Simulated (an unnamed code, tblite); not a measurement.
## A script for BaBrF (GFN2-xTB)

These are simulated results from tblite 0.8.0, not measurements. The cell was built from a prototype and was relaxed with r2SCAN in plane waves (unnamed code). It may be hypothetical. All runs are without spin polarisation.

It is tetragonal, P4/nmm (No. 129); conventional cell a = 4.523 Å, c = 7.479 Å, 25.50 Å³ an atom. F has 4 Ba at 2.67 Å and 4 Br at 3.46 Å; Ba has 4 F at 2.67 Å and 5 Br at 3.41–3.44 Å; Br has 5 Ba at 3.41–3.44 Å and 4 F at 3.46 Å.

tblite solves periodic systems at the zone centre alone, so the script builds a cluster of 2×2×2 conventional cells (48 atoms), which folds in a coarse mesh of k points.

Input script:

```python
import json
from ase import Atoms
from ase.build import make_supercell
from ase.units import Bohr, GPa, Hartree
from tblite.interface import Calculator

atoms = Atoms(['F', 'F', 'Ba', 'Ba', 'Br', 'Br'],
              cell=[[4.52296748, 0.0, 0.0], [0.0, 4.52296748, 0.0], [0.0, 0.0, 7.47910275]],
              scaled_positions=[[0.5, 0.5, 0.0], [0.0, 0.0, 0.0], [0.5, 0.0, 0.809710663], [0.0, 0.5, 0.190289337], [0.5, 0.0, 0.349297507], [0.0, 0.5, 0.650702493]],
              pbc=True)
cluster = make_supercell(atoms, [[2, 0, 0], [0, 2, 0], [0, 0, 2]])
calc = Calculator('GFN2-xTB', cluster.numbers, cluster.positions / Bohr, lattice=cluster.cell[:] / Bohr, periodic=cluster.pbc)
calc.set('temperature', 0.02 / Hartree)
calc.set('max-iter', 150)
res = calc.singlepoint()
levels = res.get('orbital-energies') * Hartree
nv = round(res.get('orbital-occupations').sum() / 2)
cells = len(cluster) // len(atoms)
out = {'energy_per_cell': res.get('energy') * Hartree / cells, 'homo': levels[nv - 1], 'lumo': levels[nv],
       'stress': (-res.get('virial') * Hartree / cluster.get_volume() / GPa).tolist(), 'charges': res.get('charges')[:len(atoms)].tolist(), 'electrons': 2 * nv / cells}
json.dump(out, open('results.json', 'w'))
for key, value in out.items():
    print(key, value)
```

Command: `python run.py`.

The log:

```
------------------------------------------------------------
  cycle        total energy    energy error   density error
------------------------------------------------------------
      1     -142.5748112038  -1.4261686E+02   5.4727232E-01
      2     -150.6820218631  -8.1072107E+00   4.5239428E-01
      3     -151.3440107102  -6.6198885E-01   1.8080593E-01
      4     -151.5384055075  -1.9439480E-01   5.0301690E-02
      5     -151.5368710254   1.5344820E-03   3.3009771E-02
      6     -151.5313630669   5.5079586E-03   4.5547513E-02
      7     -151.5383927174  -7.0296505E-03   2.9580366E-02
      8     -151.5413361130  -2.9433956E-03   4.4119409E-03
      9     -151.5417658488  -4.2973579E-04   3.1792003E-03
     10     -151.5418428949  -7.7046088E-05   4.1778689E-03
     11     -151.5417592421   8.3652757E-05   5.2570781E-03
     12     -151.5419361246  -1.7688244E-04   3.2683811E-03
     13     -151.5417952787   1.4084588E-04   2.4957817E-03
     14     -151.5419587746  -1.6349590E-04   6.2652645E-04
     15     -151.5419550898   3.6847751E-06   1.2907689E-03
     16     -151.5419573861  -2.2962909E-06   1.0271249E-03
     17     -151.5419582326  -8.4652126E-07   9.6875177E-04
     18     -151.5419543319   3.9007501E-06   1.1593912E-03
     19     -151.5419603765  -6.0445682E-06   6.3342354E-04
     20     -151.5419487067   1.1669732E-05   1.2740583E-03
     21     -151.5419632686  -1.4561914E-05   1.1494223E-04
     22     -151.5419633267  -5.8094940E-08   4.9321454E-05
     23     -151.5419632894   3.7298179E-08   6.2691934E-05
     24     -151.5419632991  -9.6868575E-09   5.0848155E-05
     25     -151.5419633248  -2.5674979E-08   3.4444980E-05
     26     -151.5419633183   6.5083157E-09   4.4798384E-05
     27     -151.5419633122   6.0474861E-09   5.4294683E-05
     28     -151.5419633016   1.0688382E-08   5.0185652E-05
     29     -151.5419632923   9.2204289E-09   5.8180845E-05
     30     -151.5419632863   6.0275909E-09   6.2330996E-05
     31     -151.5419633096  -2.3287839E-08   4.0439068E-05
     32     -151.5419633242  -1.4589517E-08   1.3719626E-05
------------------------------------------------------------

energy_per_cell -515.458357863103
homo -13.080892074025263
lumo -9.607187095075316
stress [[-4.4618512011619025, -9.346326021356261e-07, 1.5855391914557777e-06], [-9.346326021695519e-07, -4.461851201161612, -1.5855393379766713e-06], [1.585539191507661e-06, -1.5855393377903495e-06, -5.0016265738678145]]
charges [-0.28934059893987407, -0.28934882120172345, 0.4780846113968872, 0.4781291225301958, -0.18878147974450465, -0.18877602658722756]
electrons 32.0
```

The cycle table is in hartree for the whole cluster, and the lines after it are in eV (the energy for one cell). The printed stress is in GPa and positive in compression, and the pressure is its mean diagonal.

GFN2-xTB gives a gap of 3.47 eV. On the same cell, plane-wave PBE (unnamed code, 6×6×4 k points and the special points) gives a gap of 4.89 eV and r2SCAN a gap of 5.40 eV; on shared hosts these took about 10 and 22 core-seconds on the 6-atom cell. Spin-orbit coupling, left out in all these runs, can cut or reorder the gap by tenths of an eV, up to about 1 eV with Pb or Bi. xTB was fitted to molecules, so gaps, charges and pressures of solids can be far off, and the gap also depends on the size of the cluster.

The same script was run on cells scaled at fixed shape and fractional coordinates:

```tsv
volume (Å³/atom)	energy (meV/atom)	pressure (GPa, positive in compression)	gap (eV)
22.44	-82.4	-3.91	4.82
23.97	-42.9	-4.17	4.08
25.50	0.0	-4.64	3.47
27.03	45.0	-4.81	2.98
28.56	91.3	-4.89	2.58
```

The minimum lies beyond the smallest of these volumes.

xTB was fitted mostly to molecules, and a small cluster samples few k points, so gaps, pressures and kinks along a curve can be far from a solid's.

The runs are scalar-relativistic, without spin-orbit coupling.
